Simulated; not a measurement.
# GaP: the cost of one run

Program: an electronic-structure code. Level of theory: DFT PBE, scalar-relativistic, plane waves, PAW. These are calculated values, not measurements.

## 1. The starting structure

Symmetry: Pnma, No. 62, orthorhombic system. Conventional cell: a = 5.618 Å, b = 3.662 Å, c = 5.955 Å, α = 90.00°, β = 90.00°, γ = 90.00°. Around Ga (site symmetry m) lie 4 P at 2.11 to 2.33 Å. Around P (site symmetry m) lie 4 Ga at 2.11 to 2.33 Å.

Structure file:

```cif
data_structure
_symmetry_space_group_name_H-M 'P 1'
_symmetry_Int_Tables_number 1
_cell_length_a 5.6181
_cell_length_b 3.6621
_cell_length_c 5.9549
_cell_angle_alpha 90.000
_cell_angle_beta 90.000
_cell_angle_gamma 90.000
_cell_volume 122.51
loop_
_atom_site_label
_atom_site_type_symbol
_atom_site_fract_x
_atom_site_fract_y
_atom_site_fract_z
_atom_site_occupancy
Ga1 Ga 0.10000 0.25000 0.66000 1
Ga2 Ga 0.40000 0.75000 0.16000 1
Ga3 Ga 0.60000 0.25000 0.84000 1
Ga4 Ga 0.90000 0.75000 0.34000 1
P1 P 0.72000 0.25000 0.50500 1
P2 P 0.78000 0.75000 0.00500 1
P3 P 0.22000 0.25000 0.99500 1
P4 P 0.28000 0.75000 0.49500 1
```

The cell is invented: 4-connected net, two elements alternating (Pnma, No. 62). Lengths come from tabulated atomic sizes and are only a guess.

## 2. Probe: one point on a coarse mesh

input.yaml

```yaml
crystal:
  lattice:
    - [5.61813956, 0.0, 0.0]
    - [0.0, 3.66205787, 0.0]
    - [0.0, 0.0, 5.95485833]
  atoms:
    - { symbol: Ga, position: [0.10000002, 0.25, 0.66] }
    - { symbol: Ga, position: [0.39999998, 0.75, 0.16] }
    - { symbol: Ga, position: [0.60000002, 0.25, 0.84] }
    - { symbol: Ga, position: [0.89999998, 0.75, 0.34] }
    - { symbol: P, position: [0.72, 0.25, 0.505] }
    - { symbol: P, position: [0.78, 0.75, 0.005] }
    - { symbol: P, position: [0.22, 0.25, 0.995] }
    - { symbol: P, position: [0.28, 0.75, 0.495] }
basis:
  ecutwfc: 420
kpoints:
  mp_grid: { grid: [4, 6, 4] }
hamiltonian:
  xc: pbe
scf:
  occupations: { method: gaussian, width: 0.1 }
  lower_state_search: "off"
output:
  forces: true
  stress: true
  eigenvalues: true
```

Started as:

```sh
dft run input.yaml --threads 1 --pin off --max-ram 2560MiB --backend cpu --events-out ev --progress --plain --runs-dir out
```

**Question.** How long does this run take on 1 thread of Arm Neoverse V2, shared host, and how much memory does it need?

About 10 s, with a peak of 0.43 GiB.
